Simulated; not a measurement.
Input

```yaml
crystal:
  lattice:
    - [-1.7580134638, 1.7653498992, 1.3473958304]
    - [1.7653498992, -1.7580134638, 1.3473958304]
    - [2.949918463, 2.949918463, -1.3339591354]
  atoms:
    - { symbol: Mn, position: [0.0009474629, 0.9990525371, 0.0], spin: 3.412, spin_axis: [0, 0, 1] }
    - { symbol: Mn, position: [0.7490525371, 0.2509474629, 0.5], spin: -3.412, spin_axis: [0, 0, 1] }
hamiltonian:
  xc: r2scan
  pseudopotentials:
    kind: paw_fr
    paw:
      Mn: "pseudopotentials/Mn.paw"
basis:
  ecutwfc: 500
  fft_grid_basis: typed
kpoints:
  mp_grid: { grid: [14, 14, 8], shift: [0, 0, 0] }
magnetization:
  noncollinear: true
  spin_orbit: true
scf:
  occupations: { method: fermi_dirac, width: 0.05 }
output:
  write_density: true
  write_potential: true
  elf: true
  volumetric_format: npy
```

and its output:

```
Engine: dft, x86_64-unknown-linux-gnu
Pseudopotentials: kind: paw_fr
Pseudopotential: Mn, paw_fr, valence charge 15, recommended cutoff 500 eV (meta_gga) 
Functional definition: r2SCAN
  parameter k0 = 0.174
  parameter k1 = 0.065
  parameter a1 = 4.9479
  exchange = r2scan_x(k0 = k0, k1 = k1, a1 = a1)
  correlation = r2scan_c
Crystal: 2 atoms, lattice volume = 28.043 Å³
Basis set: ecut = 500 eV, 691 PW (Γ), exchange–correlation on 96×96×128 points (64 copies of the dense FFT grid, shifted against one another)
Bands: 38, of which v1, the nominal top of the filled ones, is band 30 counted from 1 (29 counted from 0)
Symmetry: 2 space group operations + 2 with time reversal
Magnetic group: BNS 15.87 (UNI 94), of the structure as read, at distance tolerance 3.0e-5 Å
k-points: 840 of 1568
Projection manifold: j_resolved (fully-relativistic pseudo-atomic orbitals)
Non-local potential: Mn, projectors of the file, l = 0: 3, l = 1: 4, l = 2: 6, l = 3: 2
PAW form: soft (Blöchl's): semilocal exchange-correlation on the pseudo side does not see the compensation charge
PAW frozen core: Mn, regenerated for the run's functional (the file was generated under x = pbe(κ = 0.804, μ = 0.2195149727645171), c = pbe(β = 0.06672455060314922))
PAW one-centre angular grid: Mn, 590 points (default); XC on 224 Gauss nodes
Initial density: superposition of atomic densities (chi_scale 0.1, normalization cell)
Starting moments: Σ|m| = 6.824 μB on 2 of 2 sites
Initial wavefunctions: pseudopotential atomic-orbital guess
Functional: x = r2scan, c = r2scan; τ floored in thin density (d = 2e-4 eV/Å³)
iter 1 solved again at ethr=9.45e-4 eV; its pass at ethr=3.10e-3 eV (dr2=2.83e-1 eV) is discarded
SCF iter   1: F=—  HF=-7804.418696 eV  |F-HF|=—  |Δ(HF+E_count)|=         —  Δρ=3.92e-2  dr2=2.94e-1  dr2_τ=3.14e-2  dr2_m=9.54e-2  ethr=9.45e-4  |M|=8.86e-16 ∫|m|=6.62e0 μB  |m|>n=0.0e0 m-floor=0.0e0 τ_xc=6.1e-16  β_m=1.00  ⟨swp⟩=1.0  Hψ=203499  notcnv=0
SCF iter   2: F=—  HF=-7804.996694 eV  |F-HF|=—  |Δ(HF+E_count)|=   5.78e-1  Δρ=2.47e-2  dr2=6.21e-2  dr2_τ=1.83e-3  dr2_m=3.92e-2  ethr=9.45e-4  |M|=2.81e-16 ∫|m|=6.88e0 μB  |m|>n=0.0e0 m-floor=0.0e0 τ_xc=5.7e-3  β_m=1.00  ⟨swp⟩=3.0  Hψ=65224  notcnv=0  defer=2  κ⁻¹=1.0e0(r=1)
SCF iter   3: F=—  HF=-7805.055344 eV  |F-HF|=—  |Δ(HF+E_count)|=   5.87e-2  Δρ=1.16e-2  dr2=1.51e-2  dr2_τ=3.74e-4  dr2_m=8.12e-3  ethr=2.07e-4  |M|=6.49e-16 ∫|m|=7.00e0 μB  |m|>n=0.0e0 m-floor=0.0e0 τ_xc=5.0e-3  β_m=1.00  ⟨swp⟩=2.3  Hψ=65984  notcnv=0  defer=264  κ⁻¹=2.1e-2(r=2)
SCF iter   4: F=—  HF=-7805.157338 eV  |F-HF|=—  |Δ(HF+E_count)|=   1.02e-1  Δρ=6.13e-3  dr2=1.71e-3  dr2_τ=6.64e-5  dr2_m=2.42e-3  ethr=5.02e-5  |M|=1.10e-15 ∫|m|=7.07e0 μB  |m|>n=0.0e0 m-floor=0.0e0 τ_xc=4.6e-3  β_m=1.00  ⟨swp⟩=2.1  Hψ=64118  notcnv=0  defer=326  κ⁻¹=9.3e-4(r=3)
...
SCF iter  14: F=—  HF=-7805.352221 eV  |F-HF|=—  |Δ(HF+E_count)|=   3.08e-5  Δρ=1.92e-5  dr2=2.20e-9  dr2_τ=2.91e-10  dr2_m=2.36e-8  ethr=3.33e-10  |M|=3.68e-16 ∫|m|=7.25e0 μB  |m|>n=0.0e0 m-floor=0.0e0 τ_xc=4.1e-3  β_m=0.30  ⟨swp⟩=6.6  Hψ=125247  notcnv=0  κ⁻¹=5.1e-6(r=8)
SCF iter  15: F=—  HF=-7805.352222 eV  |F-HF|=—  |Δ(HF+E_count)|=   8.64e-7  Δρ=1.15e-5  dr2=2.61e-9  dr2_τ=1.64e-10  dr2_m=8.51e-9  ethr=7.32e-12  |M|=1.95e-16 ∫|m|=7.25e0 μB  |m|>n=0.0e0 m-floor=0.0e0 τ_xc=4.1e-3  β_m=0.30  ⟨swp⟩=3.7  Hψ=88318  notcnv=0  κ⁻¹=2.4e-6(r=8)
SCF iter  16: F=-7805.352223 eV  HF=-7805.352223 eV  |F-HF|=1.20e-8  |Δ(HF+E_count)|=   1.13e-6  Δρ=1.12e-5  dr2=4.51e-10  dr2_τ=1.35e-10  dr2_m=8.08e-9  ethr=7.32e-12  |M|=7.57e-16 ∫|m|=7.25e0 μB  |m|>n=0.0e0 m-floor=0.0e0 τ_xc=4.1e-3  ⟨swp⟩=5.2  Hψ=121467  notcnv=0
SCF 1 converged in 16 iterations: F = -7805.352223 eV  dr2 = 4.51e-10
SCF converged after 16 iterations
Stability not checked: this state was not tested for a lower state beside it, because the mixer in use, unlike msr1, does not test its closes by its own steps (another_mixer; see scf.mixing.algorithm and scf.lower_state_search)
Magnetization: |M| = 0.0000 μB,  M = (-0.0000, -0.0000, +0.0000) μB
Absolute magnetization: 7.2517 μB (∫|m|, with the PAW one-centre terms)
  site 0: m = (+0.0000, +0.0000, +3.4124) μB, |m| = 3.4124 μB  (R = 1.04 Å)
  site 1: m = (-0.0000, -0.0000, -3.4124) μB, |m| = 3.4124 μB  (R = 1.04 Å)
Free energy (F): -7805.352223 eV
Harris-Foulkes:  -7805.352223 eV  (|F-HF|=1.20e-8)
Internal energy: -7805.340968 eV  (E = F + TS)
E sigma→0 (E₀):  -7805.346596 eV
Entropy (-TS):   -0.011256 eV (-5.628 meV/atom)
Fermi energy:    15.644089 eV
--- Per-component energies (eV) ---
  E_band       = -501.780508
  E_kinetic    = 603.078788
  E_local      = -3715.440230  (includes V_loc(G=0)·N_el)
  E_nonlocal   = 492.971764
  E_hartree    = 1524.925326
  E_xc         = -217.851965
  E_vxc        = -320.965979  (∫ρ·V_xc dr)
  E_paw        = -2621.582374  (= ΣΔE_a)
  E_vpaw       = -633.469388  (= ΣTr[D̂ρ^β])
  E_aug_tail   = -0.000009  (compensation charges beyond the density's cutoff)
  E_vtau       = 22.195156  (kinetic-family band-sum trace: ∫τ·v_τ [+ j·A + Jᵃ·Aᵃ] dr)
  E_ewald      = -3870.876339
  E_core_change = -0.565930  (= ΣΔE_core)
  E_smearing   = -0.011256  (= −TS)
  E_closure    = 0.000000  (closes the sum)
  Σ components = -7805.352223   (vs F -7805.352223, Δ=0.00e0)
--- Band table (eV; the first three rows and the last of 840) ---
  k-point 0: bands = ["-69.1312", "-69.1312", "-64.2960", "-64.2960", "-37.0649", "-37.0649", "-36.5961", "-36.5961", "-36.1268", "-36.1268", "-32.1677", "-32.1677", "-31.5029", "-31.5029", "-31.3115", "-31.3115", "7.0126", "7.0126", "10.8438", "10.8438", "12.2734", "12.2734", "12.9143", "12.9143", "13.1124", "13.1124", "13.3834", "13.3834", "15.2316", "15.2316", "15.6192", "15.6192", "16.9520", "16.9520", "17.2149", "17.2149", "18.0266", "18.0266"]
  k-point 1: bands = ["-69.1312", "-69.1312", "-64.2960", "-64.2960", "-37.0640", "-37.0640", "-36.5963", "-36.5963", "-36.1262", "-36.1262", "-32.1693", "-32.1693", "-31.5029", "-31.5029", "-31.3122", "-31.3122", "7.1708", "7.1708", "10.8118", "10.8118", "12.2772", "12.2772", "12.8936", "12.8936", "13.1166", "13.1166", "13.3840", "13.3840", "14.4517", "14.4517", "15.9451", "15.9451", "16.9360", "16.9360", "17.2396", "17.2396", "17.9473", "17.9473"]
  k-point 2: bands = ["-69.1310", "-69.1310", "-64.2963", "-64.2963", "-37.0617", "-37.0617", "-36.5966", "-36.5966", "-36.1247", "-36.1247", "-32.1731", "-32.1731", "-31.5029", "-31.5029", "-31.3139", "-31.3139", "7.6333", "7.6333", "10.6606", "10.6606", "12.2881", "12.2881", "12.8372", "12.8372", "13.1328", "13.1328", "13.3171", "13.3171", "13.3744", "13.3744", "16.1332", "16.1332", "16.8856", "16.8856", "17.2998", "17.2998", "17.8582", "17.8582"]
  k-point 839: bands = ["-69.1268", "-69.1268", "-64.2914", "-64.2914", "-37.0624", "-37.0624", "-36.6292", "-36.6292", "-36.1257", "-36.1257", "-32.1702", "-32.1702", "-31.5414", "-31.5414", "-31.3157", "-31.3157", "7.8660", "7.8660", "11.0021", "11.0021", "12.5208", "12.5208", "12.6464", "12.6464", "12.7245", "12.7245", "13.1237", "13.1237", "14.3237", "14.3237", "16.2643", "16.2643", "16.9848", "16.9848", "17.1762", "17.1762", "17.9044", "17.9044"]
```

Command:

```sh
dft run input.yaml --threads 2 --pin off --max-ram 6144MiB --backend cpu --events-out ev --progress --plain --runs-dir out
```

On 2 threads of Intel(R) Xeon(R) Platinum 8259CL CPU @ 2.50GHz (Skylake/Cascade Lake) (shared host) this took about 610 s of wall time and 1200 s of CPU time.
